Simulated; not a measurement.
**LiPd (P-6m2): scan of one input key**

The task is a scan of one input key, for LiPd (P-6m2).

Computed with an electronic-structure code through its Python package. Level of theory: DFT PBEsol, plane waves, PAW.

### Step 1. The structure

The structure is hexagonal, space group P-6m2 (No. 187). The conventional cell has a = 2.767 Å, b = 2.767 Å, c = 4.131 Å, α = 90.00°, β = 90.00°, γ = 120.00°. Around Li (site symmetry -6m2) lie 6 Pd at 2.61 Å and 6 Li at 2.77 Å. Around Pd (site symmetry -6m2) lie 6 Li at 2.61 Å and 6 Pd at 2.77 Å.

The script holds or builds the structure itself.

### Step 2. The code

Contents of lipd_edit.py:

```python
import logging
import sys
import warnings

import dft as az

logging.basicConfig(stream=sys.stdout, format="%(levelname)s:%(name)s:%(message)s")
log = logging.getLogger("lipd")
log.setLevel(logging.INFO)

MESH = (6, 6, 3)
XC = "PBEsol"
CUTOFF_EV = 320
SIGMA = 0.05


def main() -> None:
    warnings.simplefilter("ignore", az.DeckWarning)

    lipd = (
        az.Lattice.from_parameters(2.7673, 2.7673, 4.1306, alpha=90, beta=90, gamma=120)
        .space_group(187)
        .atom("Li", (0.0, 0.0, 0.0))
        .atom("Pd", (1 / 3, 2 / 3, 0.5))
    )

    model = (
        lipd.calculation()
        .accuracy("medium")
        .kpoints(mesh=MESH)
        .functional(XC)
        .basis(CUTOFF_EV)
        .occupations(az.OccupationsMethod.FERMI_DIRAC, width=SIGMA)
        .band_table()
    )
    typed = model.input()
    rows = []
    for value in [2, 6, 12]:
        edited = typed.set(az.key.scf.n_extra_bands, value)
        summary = az.Session.from_dict(edited).plan().execute().report
        rows.append((value, summary["free_energy_ev"], summary["n_iterations"], len(summary["eigenvalues_ev"][0]) if "eigenvalues_ev" in summary else 0))
    log.info("   extra bands            F eV      iterations    bands listed")
    for row in rows:
        log.info(f"{str(row[0]):>14s}  {row[1]:14.5f}  {row[2]:14d}  {row[3]:14d}")
    print(edited.to_yaml())


if __name__ == "__main__":
    main()
```

### Step 3. The run

On the command line:

```
$ python lipd_edit.py
```

The program printed:

```text
INFO:lipd:   extra bands            F eV      iterations    bands listed
INFO:lipd:             2     -7110.45083               6              13
INFO:lipd:             6     -7110.45083               6              17
INFO:lipd:            12     -7110.45083               6              23
crystal:
  lattice:
    a: 2.7673
    b: 2.7673
    c: 4.1306
    alpha: 90.0
    beta: 90.0
    gamma: 120.0
  space_group: 187
  atoms:
    - { symbol: Li, position: [0.0, 0.0, 0.0] }
    - { symbol: Pd, position: [0.3333333333333333, 0.6666666666666666, 0.5] }
accuracy: medium
basis:
  ecutwfc: 320.0
kpoints:
  mp_grid:
    grid: [6, 6, 3]
hamiltonian:
  xc: pbesol
scf:
  occupations:
    method: fermi_dirac
    width: 0.05
  n_extra_bands: 12
output:
  eigenvalues: true
```

It took 2.5 s on 1 thread of Arm Neoverse V1, shared host; peak memory 0.32 GiB.

Lines on the test bed's own set-up are left out of the output.

### Step 4. The engine's runs

The 3 runs, in the order started:

```
run  scf.n_extra_bands  energy from run 3 (meV/atom)  SCF cycles  CPU time (s)
  1                  2                          0.00           6           0.5
  2                  6                          0.00           6          0.46
  3                 12                          0.00           6          0.53
```

Energies are free energies F = E - TS of the smeared occupations. 

### Step 5. What came out

| quantity | value |
| --- | --- |
| runs compared | 3 |
| last run but one, from the last | +0.00 meV/atom |
| within 5 meV/atom of the last run from | 2 |

In words: Runs 1, 2, 3: each has a cutoff under the recommended one, so what rests on them isn't a property of the system. From scf.n_extra_bands 2 on, the energy stays within 1 meV/atom of the last run. Notes:
- The cutoff lies under the one recommended for these potentials.
- No spin polarisation was allowed.
- The mesh is modest for a metal, so energies can be off by several to tens of meV an atom and pressures by half a GPa or more; differences at equal mesh fare better.
